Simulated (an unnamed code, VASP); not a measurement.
# One calculation of InSe, two programs

```
CELL_PARAMETERS angstrom
3.89246 0.00000 0.00000
-1.94623 3.37097 0.00000
0.00000 0.00000 28.76000
ATOMIC_POSITIONS crystal
Se 0.66667 0.33333 0.26699
Se 0.66667 0.33333 0.45553
In 0.33333 0.66667 0.31341
In 0.33333 0.66667 0.40921
```

Alike in both runs: task single point; functional PBEsol; dispersion D4; k mesh 12 × 12 × 1; occupations gaussian, width 0.04 eV; no spin polarisation.

```csv
,VASP,unnamed code
version,VASP 6.6.1,unnamed code
potentials or method,"VASP PAW PBE potentials, release 64 (Se, In_d)","scalar-relativistic, plane waves, PAW"
plane-wave cutoff (eV),520,420
valence electrons in the cell,38,58
```

The unnamed code gave:

```
gap on the k mesh at the Fermi level (eV) : 2.09
least direct gap on the mesh (eV)         : 2.10
rms of the force components (eV/Å)        : 0.008
```

Q: Which values does VASP return?

A: gap on the k mesh at the Fermi level (eV): 2.09; least direct gap on the mesh (eV): 2.09; rms of the force components (eV/Å): 0.018.

The two sets of potentials don't hold the same shells in valence. The unnamed code warned: «xc_potential_rough_in_thin_density».

Caveats: the PAW data sets were made with another functional, which shifts forces and pressure a little (VASP); spin-orbit coupling is left out, which moves the levels of the heavy elements.

How long it took:

- unnamed code: 17 s of wall time on 2 threads of an Intel Xeon Platinum 8259CL (Skylake/Cascade Lake), started by `dft run input.yaml --threads 2 --pin off --max-ram 5120MiB --backend cpu --events-out ev --progress --plain --runs-dir out`.

Each run was timed once on a host shared with other jobs, which can slow it. A time includes anything else that the run computed. The unnamed code was a development build. These times show the scale of the cost.
